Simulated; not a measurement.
## B3As4 polymorphs, one row open

Method: DFT PBE, scalar-relativistic, plane waves, PAW. Settings: cutoff 420 eV, Γ-centred meshes spaced at most about 0.3 Å⁻¹, and about 0.25 Å⁻¹ or finer for metals (2π included), Gaussian smearing. No spin polarisation.

Temperature and zero-point effects are left out. Rows are sorted by volume; energies count from the lowest form computed. Coordination counts As atoms around B (those within 1.25 times the shortest such distance or 1.15 times the sum of covalent radii, 1.27 where that leaves under three; a slash parts the counts of unlike sites). The table shows 6 of 8 forms computed.

```csv
row,form,source,atoms,coordination,V (Å³/atom),gap on mesh (eV),ΔE (meV/atom)
1,P-3m1,invented,7,B 3/6,15.2,0,83
2,P-43m,invented,7,B 4,15.5,0,0
3,I-43d,invented,14,B 4,15.5,0,14
4,R-3m,invented,7,B 3/6,16.3,0,?
5,P6_3/m,invented,14,B 4,17.0,0,118
6,P3m1,invented,7,B 3,18.8,0,265
```

The cell of row 4:

```xyz
7
Lattice="1.6806 0.9703 11.6557 -1.6806 0.9703 11.6557 0.0000 -1.9405 11.6557" Properties=species:S:1:pos:R:3 pbc="T T T"
B     0.0000    0.0000    0.0000
B     0.0000    0.0000   19.5970
B     0.0000    0.0000   15.3702
As    0.0000    0.0000   30.8539
As    0.0000    0.0000    4.1133
As    0.0000    0.0000   24.4827
As    0.0000    0.0000   10.4845
```

Question: Estimate the missing energy, and say where the row ranks.

Answer: 298 meV/atom, which puts it above row 6, the highest in the table. Counting As atoms around B, row 4 has B 3/6 and the lowest form (row 2) has B 4.

An observed structure of this formula, if there is one, may be missing.

Weakly bound directions are ill-defined at this level, which has no dispersion term (P3m1, R-3m), and this can change margins and order among such cells. In P-43m, P-3m1, P3m1, R-3m an odd number of electrons in the primitive cell allows no gap without spin; a larger cell or a magnetic state could open one. Even the lowest of the cells shown lies +0.22 eV/atom against the elements. Cells relaxed within their symmetry can be saddle points. Some types were kept out of the candidates beforehand, so the set may lack a known form.
